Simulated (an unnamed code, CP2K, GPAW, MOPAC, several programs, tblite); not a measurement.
Many methods on one cell: SrBr₂ (fluorite)

Fluorite SrBr₂, relaxed with r2SCAN in the unnamed code, was computed with several methods. It is cubic, Fm-3m (No. 225); conventional cell a = 7.405 Å, 33.84 Å³ an atom. Sr has 8 Br at 3.21 Å; Br has 4 Sr at 3.21 Å. Simulation only: spin-unpolarised, and no claim that this is the phase found in nature.

```
CELL_PARAMETERS angstrom
0.00000 3.70257 3.70257
3.70257 0.00000 3.70257
3.70257 3.70257 0.00000
ATOMIC_POSITIONS crystal
Sr 0.00000 0.00000 0.00000
Br 0.25000 0.25000 0.25000
Br 0.75000 0.75000 0.75000
```

Gaps and times are for a single point on this cell; volume and bulk modulus come from each method's own relaxation or energy curve at fixed shape. Times are rough, from shared hosts (Intel Xeon 6975P-C), and each method has its own mesh and cell size. GFN1-xTB (tblite): levels, charges or heat of formation failed a check of plausibility, so no values are given. PM6 (MOPAC), PM7 (MOPAC), GFN1-xTB (tblite), GFN2-xTB (tblite) treat a cluster of cells at its zone centre, which samples few k points: where these miss a band edge, the gap comes out too large for that reason alone. Gaps from k meshes are read at a limited set of points (mesh, symmetry points, PBE's band edges), so each method's own least gap may be somewhat smaller. xTB and the PM methods were fitted mostly to molecules, and can miss a solid's gap by electronvolts. Minimal bases can be far off for gaps. GLLB-SC's gap includes the derivative discontinuity. d marks a direct gap, i an indirect one (no mark: not told apart), a dash a value that wasn't computed or didn't pass its checks.

```csv
method,kind,gap (eV),own volume (Å³/atom),bulk modulus (GPa),atoms computed,processor time
light PBE (260 eV and a coarse mesh),light plane-wave,4.21 i,–,–,3,0.41 s
PBE,semilocal,4.19 i,34.43,28,3,1.2 s
r2SCAN,semilocal,4.84 i,33.84,31,3,3 s
PBE/SZV (CP2K),small basis,3.03 i,–,–,3,–
PBE/single zeta (GPAW),small basis,4.12 i,–,–,3,–
PM6 (MOPAC),semi-empirical,7.51,–,–,96,–
GLLB-SC (GPAW),model potential,7.45,–,–,3,–
PM7 (MOPAC),semi-empirical,8.74,–,–,96,–
PBE/DZVP (CP2K),small basis,4.28 i,34.98,28,3,–
GFN2-xTB (tblite),tight binding,5.31,34.42,21,96,–
GFN1-xTB (tblite),tight binding,–,–,–,96,–
```

Against r2SCAN (4.84 eV) and with closed or daggered gaps left aside, the nearest gap at the points sampled is that of GFN2-xTB (tblite) (+0.47 eV) and the farthest that of PM7 (MOPAC) (+3.90 eV). r2SCAN is only a yardstick of convenience: semilocal gaps usually lie below measured ones, which GLLB-SC and hybrids aim to mend.

Volumes against r2SCAN's: PBE +1.8 %, PBE/DZVP (CP2K) +3.4 %, GFN2-xTB (tblite) +1.7 %.

The runs are scalar-relativistic, without spin-orbit coupling.
